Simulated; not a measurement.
Relaxing NiO3

Level of theory: DFT r2SCAN, scalar-relativistic, plane waves, PAW. Cutoff 500 eV, Γ-centred k mesh, Gaussian smearing, collinear spin, first started from parallel moments.

NiO3 was placed on the BiF3 (D0_3) structure type (Fm-3m, No. 225), with Ni in place of Bi, O in place of F, at a guessed volume.

```yaml
crystal:
  lattice:
    - [0.00000, 2.64423, 2.64423]
    - [2.64423, 0.00000, 2.64423]
    - [2.64423, 2.64423, 0.00000]
  atoms:
    - { symbol: Ni, position: [0.00000, 0.00000, 0.00000] }
    - { symbol: O, position: [0.50000, 0.50000, 0.50000] }
    - { symbol: O, position: [0.25000, 0.25000, 0.25000] }
    - { symbol: O, position: [0.75000, 0.75000, 0.75000] }
```

Cell and atoms relax at zero pressure; the relaxation can't lower the symmetry of the start. After a coarse first stage the cell is made exact in the group found at 0.06 Å.

The zero of energy is the elements' standard structures at the same level (O₂ as a molecule); no fitted shifts are applied.

Q: Describe the relaxed structure.

A: It keeps Fm-3m (No. 225). The result has the BiF3 (D0_3) structure. Conventional cell: a = 5.195 Å. Ni is coordinated by 8 O at 2.25 Å and 6 O at 2.60 Å; around O on Wyckoff site b (1 atom of the primitive cell) lie 8 O at 2.25 Å and 6 Ni at 2.60 Å; O on Wyckoff site c (2 atoms of the primitive cell) has 4 Ni at 2.25 Å, 4 O at 2.25 Å and 6 O at 2.60 Å.

```
Ni O
1.0
     0.00000    2.59739    2.59739
     2.59739    0.00000    2.59739
     2.59739    2.59739    0.00000
Ni O
1 3
Direct
  0.00000 0.00000 0.00000
  0.50000 0.50000 0.50000
  0.25000 0.25000 0.25000
  0.75000 0.75000 0.75000
```

Q: What are its volume, energy, gap and moment?

A: The volume per atom is 8.76 Å³. The density is 5.06 g/cm³, the energy over the elements is 0.80 eV/atom and the gap on the 16×16×16 mesh is 0 eV (a metal). The net moment per atom is 1.50 μB and the largest site moment is 1.84 μB.

The final run used a 16×16×16 mesh on its 4-atom cell and 0.10 eV smearing. For metals, differences of a few meV/atom aren't resolved. The magnetic state reached may not be the lowest. A structure relaxed within its symmetry needn't be a true minimum. The steps took about 120 core-seconds in all.

Cost: 3 runs of about 2 core-minutes in all, on Intel Xeon 6975P-C (Granite Rapids) (shared hosts).